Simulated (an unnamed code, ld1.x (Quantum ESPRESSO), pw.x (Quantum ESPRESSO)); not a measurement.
# From atom to crystal: TM potential for H (Z = 1)

H (Z = 1), norm-conserving Troullier–Martins (Kleinman–Bylander form), made with ld1.x (Quantum ESPRESSO) 7.5 (LDA (PW92), scalar-relativistic). Core none, reference 1s1. Waves: 2p channel at 0.45 Ry: rc 1.40 bohr; 1s (bound): rc 1.55 bohr. Local part: the s channel. Core correction: none.

Atomic tests: cutoffs needed: 15 Ry and 25 Ry (the cutoffs (Ry, on a coarse ladder) from which the occupation-weighted sum of valence levels, in a spherical-Bessel basis at the reference potential, stays within 10 and 1 mRy of its value at 400 Ry); ghost test: no extra level below or beside the all-electron valence levels (p, s, d, f tested) (spherical-Bessel basis up to 400 Ry, 20 bohr box).

Crystal test: diamond H in pw.x 7.5, no spin, 15³ k-points, Fermi–Dirac smearing 0.01 Ry, cutoffs 35/140 Ry. The reference is all-electron LAPW (unnamed code) with the same functional, mesh and smearing; V0 and B0 come from Birch–Murnaghan fits to the pressures at five volumes. Errors are pseudo minus all-electron; Δ is the rms difference of the E(V) curves that follow from these fits, minima aligned, over ±6 % about the mean V0. Mesh and smearing are coarse, so the numbers serve the comparison and aren't converged zero-temperature values; the lattice is a test structure that the element need not adopt.

```tsv
V (Å³/atom)	P all-electron (GPa)	P pseudo (GPa)
3.170	5.57	7.75
3.254	2.74	4.74
3.337	0.18	2.03
3.420	-2.12	-0.42
3.504	-4.21	-2.64
```

All-electron: a0 = 2.991 Å (V0 = 3.34 Å³/atom), B0 = 96.5 GPa.

Pseudopotential: mean pressure error (GPa): +1.86; a0 (Å): 3.009; a0 error (%): +0.61; B0 error (%): +0.3; Δ (meV/atom): 1.3. The largest radius (1.55 bohr) exceeds half the bond length (1.22 bohr), so the spheres overlap, which is one possible source of error among others. This is a poor potential for the solid.

Problem. At the middle volume, how do free energy and pressure move when the wave cutoff is lowered (ecutrho kept at four times it)?

Solution.

```
cutoff (Ry)  shift of F (meV/atom)  shift of P (GPa)
         16                 +100.4            -10.88
         21                  +26.3             -4.73
         28                   +2.1             -0.85
```

Input at the middle volume:

```
&control
  calculation='scf', prefix='x', pseudo_dir='./', outdir='./tmp', tstress=.true., disk_io='none'
/
&system
  ibrav=0, nat=2, ntyp=1, ecutwfc=35, ecutrho=140, nbnd=8,
  occupations='smearing', smearing='fd', degauss=0.01
/
&electrons
  conv_thr=1e-09, mixing_beta=0.4, electron_maxstep=70
/
ATOMIC_SPECIES
H 1.0 H.UPF
CELL_PARAMETERS angstrom
  0.00000000 1.49434911 1.49434911
  1.49434911 0.00000000 1.49434911
  1.49434911 1.49434911 0.00000000
ATOMIC_POSITIONS crystal
H 0.0000 0.0000 0.0000
H 0.2500 0.2500 0.2500
K_POINTS automatic
15 15 15 0 0 0
```

```bash
pw.x < H.scf.in > H.scf.out
```

Lines of the output:

```
Message from routine setup:
     using ibrav=0 with symmetry is DISCOURAGED, use correct ibrav instead
     lattice parameter (alat)  =       3.9936  a.u.
     unit-cell volume          =      45.0384 (a.u.)^3
     number of electrons       =         2.00
     number of Kohn-Sham states=            8
     kinetic-energy cutoff     =      35.0000  Ry
     charge density cutoff     =     140.0000  Ry
     scf convergence threshold =      1.0E-09
     Exchange-correlation= PW
     number of k points=   120  Fermi-Dirac smearing, width (Ry)=  0.0100
     iteration #  1     ecut=    35.00 Ry     beta= 0.40
     total energy              =      -2.19911739 Ry
     estimated scf accuracy    <       0.00668544 Ry
     iteration #  2     ecut=    35.00 Ry     beta= 0.40
     total energy              =      -2.19874667 Ry
     estimated scf accuracy    <       0.00227411 Ry
     iteration #  3     ecut=    35.00 Ry     beta= 0.40
     total energy              =      -2.19876598 Ry
     estimated scf accuracy    <       0.00000036 Ry
     iteration #  4     ecut=    35.00 Ry     beta= 0.40
     total energy              =      -2.19876605 Ry
     estimated scf accuracy    <       0.00000010 Ry
     iteration #  5     ecut=    35.00 Ry     beta= 0.40
     the Fermi energy is     2.9056 ev
!    total energy              =      -2.19876605 Ry
     estimated scf accuracy    <          7.4E-10 Ry
     smearing contrib. (-TS)   =      -0.00035524 Ry
     The total energy is F=E-TS. E is the sum of the following terms:
     one-electron contribution =       0.92736342 Ry
     hartree contribution      =       0.11361764 Ry
     xc contribution           =      -1.33182504 Ry
     ewald contribution        =      -1.90756683 Ry
     convergence has been achieved in   5 iterations
          total   stress  (Ry/bohr**3)                   (kbar)     P=       20.27
     Message from routine punch:
     Nothing written, as per user request (disk_io='none')
```

The run at the middle volume (120 k-points, 5 iterations) took about 2.1 s on one core of a shared host (Intel(R) Xeon(R) Platinum 8559C, 192 threads, 1488 GiB, load 81).
